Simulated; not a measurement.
How the functional changes LaZn (CsCl-type start)

The compound was started in one structure type and brought to zero pressure at each level (plane-wave PAW code unnamed, Gaussian smearing of 0.05 eV, scalar-relativistic unless SOC, spin–orbit coupling, is named).

Whether the compound forms in this structure isn't claimed.

The cell at PBEsol (neighbours within 15 % of each site's shortest distance, so a longer bond may be listed from one end only): It takes space group Pm-3m (No. 221, cubic). Conventional cell: a = 3.693 Å, b = 3.693 Å, c = 3.693 Å, α = 90.00°, β = 90.00°, γ = 90.00°. La (site symmetry m-3m) is surrounded by 8 Zn at 3.20 Å. Zn (site symmetry m-3m) is surrounded by 8 La at 3.20 Å.

| level | cutoff (eV) | k-mesh | final group | a (Å) | V (Å³/atom) | gap (eV) | B0 (GPa) | E_f (eV/atom) |
| --- | --- | --- | --- | --- | --- | --- | --- | --- |
| PBEsol | 420 | 8×8×8 | Pm-3m | 3.693 | 25.17 | metal | 53 | -0.27 |
| r²SCAN | 500 | 10×10×10 | Pm-3m | 3.754 | 26.45 | metal | 50 | -0.32 |

Q: Predict the results of PBE (420 eV, 10×10×10 mesh).

A: final group Pm-3m, a (Å) 3.763, V (Å³/atom) 26.63, gap (eV) metal, B0 (GPa) 47, E_f (eV/atom) -0.31.

Volumes against PBE: PBEsol −5.5 %, r²SCAN −0.7 %. PBEsol < PBE is the usual order of volumes: a stronger gradient correction lowers the energy of inhomogeneous, expanded densities and so lengthens the bonds (here 1.9 % in length from PBEsol to PBE, a third of the change in volume). Of these two, the larger cell is the softer: stretching the PBEsol crystal to the PBE volume along its own (Murnaghan) curve would take its modulus to B0 (V0/V)^B0′ = 53 × (25.17/26.63)^4.3 = 42 GPa, against 47 GPa found, so volume alone would soften it more than is found. The formation energy spans 0.05 eV/atom over the functionals (r²SCAN lowest, PBEsol highest); the spread holds the functional's effect on the elements as well as on the compound.

The heavy elements are treated without spin–orbit coupling. The PAW datasets were made for PBE. E_f is the formation energy from the elements run alike, at 0 K, without zero-point energy; it is good to about 0.01 eV/atom as a calculation.

All runs used the PAW datasets of the set soft_2.

Wall times with 2 atoms in the input, where recorded: PBEsol single point (5 runs), 1.3 to 4.6 s each on 4 threads (processor not recorded); PBE single point (8 runs), 1.9 to 12 s each on 2 threads of Arm Neoverse V1; r2SCAN single point (6 runs), 7.7 to 29 s each on 2 threads of Arm Neoverse N1. Launch command of the longest: `dft run input.yaml --threads 2 --pin off --max-ram 2662MiB --backend cpu --events-out ev --progress --plain --runs-dir out`. Each time covers all that its run computed. Some hosts were shared with other jobs. The program was a development build.
